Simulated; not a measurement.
Ti started on an Al site in zincblende AlN, 64 atoms, charge +1

All numbers come from an electronic-structure code (PAW, plane waves, no spin–orbit coupling) at the single k point (¼, ¼, ¼) without its symmetry partners. The atoms were relaxed with PBEsol in a fixed cell; other functionals are single points on those atoms unless said otherwise. The valence top and gap of the host come from its small cell on a dense mesh, with the band extrema sought between the mesh points, lined up by the mean potential, PBEsol gap 3.19 eV, HSE06 gap 4.55 eV, r²SCAN gap 3.94 eV. The charge correction uses an assumed dielectric constant of 8.5.

Cell: a = 8.755 Å, b = 8.755 Å, c = 8.755 Å, α = 90.00°, β = 90.00°, γ = 90.00°.

Nearest atoms after relaxation, from the placed atom (for vacancies from the middle of the vacant sites): N at 1.91 Å, N at 1.91 Å, N at 1.91 Å, N at 1.91 Å, Al at 3.12 Å, Al at 3.12 Å, Al at 3.12 Å, Al at 3.13 Å.

Chemical potentials μ are those of reference phases of the elements at zero temperature by the same functional (the usual solids, diamond for C, grey Sn, and the molecules H2, N2, O2, F2, Cl2, Br2 and S8).

| functional | E(defect) − E(host) − Σ nμ + q·E_VBM (eV) | monopole (eV) | alignment (eV) | formation energy at E_F = VBM (eV) | moment (μB) | wall time, shared host |
| --- | --- | --- | --- | --- | --- | --- |
| PBEsol | -2.09 | 0.27 | 0.12 | -1.70 | 0 (no spin) | 7.5 s on NVIDIA H100 (relaxation) |
| HSE06 | -3.01 | 0.27 | 0.14 | -2.60 | 0 (no spin) | 21 s on NVIDIA H100 |
| r²SCAN | -2.29 | 0.27 | 0.13 | -1.89 | 0 (no spin) | 7.4 s on NVIDIA H100 |

Question: How does the monopole term follow by hand for this cubic cell?

Answer: q²·α·e²/(4πε₀)/(2εL) with the Madelung constant α = 2.837 and e²/4πε₀ = 14.40 eV·Å: 1 × 2.837 × 14.40 / (2 × 8.5 × 8.755) = 0.27 eV.

HSE06 one-electron levels near the gap (the ten most localised at most), from the host's valence top, not corrected for the charge's images:

```csv
level (eV),spin,filling,atoms sharing it,element of the atom with most weight
-0.24,both,2.00,26.9,spread
-0.24,both,2.00,26.9,spread
-0.20,both,2.00,35.5,spread
-0.08,both,2.00,37.3,spread
-0.08,both,2.00,37.3,spread
```

r²SCAN one-electron levels near the gap (the ten most localised at most), from the host's valence top, not corrected for the charge's images:

| level (eV) | spin | filling | atoms sharing it | element of the atom with most weight |
| --- | --- | --- | --- | --- |
| -0.22 | both | 2.00 | 26.7 | spread |
| -0.22 | both | 2.00 | 26.7 | spread |
| -0.18 | both | 2.00 | 35.3 | spread |
| -0.06 | both | 2.00 | 37.2 | spread |
| -0.06 | both | 2.00 | 37.2 | spread |
| 4.00 | both | 0.00 | 2.1 | Ti |
| 4.00 | both | 0.00 | 2.1 | Ti |

All elements are taken at their own reference at once; growth conditions shift these energies, within the limits that competing phases set.

The runs had no spin; a d shell or close levels can favour a state with a moment.

One k point and a cell of this size can leave errors of several tenths of an eV in such numbers.
